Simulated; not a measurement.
Method: DFT PBE, scalar-relativistic, plane waves, PAW. All cells share a 420 eV cutoff and Γ-centred k meshes spaced at most about 0.3 Å⁻¹ (about 0.25 or finer for metals, 2π included). No spin polarisation in the final relaxations.

Energies over the elements count from the elements' standard structures at the same level, with no fitted energy shifts. The references include crystalline Br.

A relaxed structure of LaBr3 has 27.60 Å³/atom, −1.470 eV/atom against the elements, a gap of 0.83 eV on its mesh:

```
CELL_PARAMETERS angstrom
4.79708 0.00000 0.00000
0.00000 4.79708 0.00000
0.00000 0.00000 4.79708
ATOMIC_POSITIONS crystal
La 0.00000 0.00000 0.00000
Br 0.00000 0.50000 0.50000
Br 0.50000 0.00000 0.50000
Br 0.50000 0.50000 0.00000
```

Task: Predict cell, energy and gap of LuBr3 with the same space group and Wyckoff sites.

Result: LuBr3 has a = 4.684 Å: 25.69 Å³/atom, −0.82 eV/atom against the elements, no gap on its mesh. The volume per atom changes by -6.9 % and the formation energy by +0.65 eV/atom (from unrounded values). The gap closes. Covalent radii: La 2.07 Å, Lu 1.87 Å; electronegativities 1.10 and 1.27. The cell follows the size of the atom. Around Lu lie 12 Br at 3.31 Å; Br is surrounded by 4 Lu at 3.31 Å and 8 Br at 3.31 Å.

Space group Pm-3m (No. 221). a = 4.684 Å, b = 4.684 Å, c = 4.684 Å, α = 90.00°, β = 90.00°, γ = 90.00°
```
atom  site  symmetry       x       y       z
  Lu    1a      m-3m  0.0000  0.0000  0.0000
  Br    3c    4/mm.m  0.5000  0.5000  0.0000
```

The two cells were relaxed from separate starts that ended on the same group and sites; neither need be the stable form of its compound. Kohn–Sham gaps at this level usually fall short of measured ones. The zero gap of LuBr3 Pm-3m may come from the functional, which often closes small gaps. The reference form of Br is held partly by dispersion forces, which this level lacks. Cells relaxed within their symmetry can be saddle points.

Timing: of two of the runs behind this (PBE cell relaxation; inputs of 4 atoms), the shorter needed 12 s of wall time and the longer 26 s, on one thread of Arm Neoverse V2. Launch command: `dft run input.yaml --threads 1 --pin off --max-ram 2560MiB --backend cpu --events-out ev --progress --plain --runs-dir out`. The hosts were shared, so the times are rough. The program was a development build.
